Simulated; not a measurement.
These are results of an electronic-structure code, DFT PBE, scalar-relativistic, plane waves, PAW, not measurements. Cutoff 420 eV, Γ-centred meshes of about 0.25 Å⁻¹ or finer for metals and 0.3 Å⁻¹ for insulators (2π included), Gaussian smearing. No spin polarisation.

Temperature and zero-point effects are left out.

Compare these two cells of Ta2B2C3, each relaxed at this level.

1.

```
Ta B C
1.0
     4.16100   -1.42845    0.00000
     4.16100    1.42845    0.00000
    -1.12261    0.00000    5.62641
Ta B C
2 2 3
Cartesian
  4.9355 0.0000 1.6058
  2.2639 0.0000 4.0207
  7.2450 0.0000 1.1535
  -0.0456 0.0000 4.4729
  0.0000 0.0000 0.0000
  2.5779 0.0000 1.7962
  4.6215 0.0000 3.8302
```

2.

```
Ta B C
1.0
     4.06621   -1.43761    0.00000
     4.06621    1.43761    0.00000
    -1.79868    0.00000    6.12287
Ta B C
2 2 3
Direct
  0.58504 0.58504 0.74686
  0.41496 0.41496 0.25314
  0.09937 0.09937 0.09619
  0.90063 0.90063 0.90381
  0.00000 0.00000 0.50000
  0.32370 0.32370 0.84253
  0.67630 0.67630 0.15747
```

Question: Which is lower in energy, and by how much?

Answer: Cell 2 is lower, by 30 meV/atom. Cell 1 has space group C2/m (No. 12), 9.6 Å³/atom and no gap on its mesh; cell 2 has space group C2/m (No. 12), 10.2 Å³/atom and no gap. Counting C atoms around B and Ta (those within 1.25 times the shortest such distance or 1.15 times the sum of covalent radii, 1.27 where that leaves under three; a plus sign parts nearer from farther groups), cell 1 has Ta 6, B 3 and cell 2 has Ta 2+4, B 2. Cell 2 holds B–B pairs (shortest 1.73 Å); in cell 1 the shortest B–B distance is 2.86 Å. The lower one is the more open, so pressure narrows the difference. Both come from trial cells of a structure search, whose lowest cell (P-3m1, 11.1 Å³/atom) lies 78 meV/atom below the lower of the two.

For metals, differences of a few meV/atom aren't resolved. These runs have no spin–orbit coupling, which can matter for Ta. With atoms moved at random, cell 2 came back. Cell 1 had no clear such test and can be a saddle point. Some types were kept out of the candidates beforehand, so the set may lack a known form.

Timing: 3 of the runs behind this (PBE cell relaxation; inputs of 7 atoms) took 24 s to 3.8 min of wall time each, on one thread of Arm Neoverse V1. Launch command: `dft run input.yaml --threads 1 --pin off --max-ram 2560MiB --backend cpu --events-out ev --progress --plain --runs-dir out`. The hosts were shared, and the program was a development build.
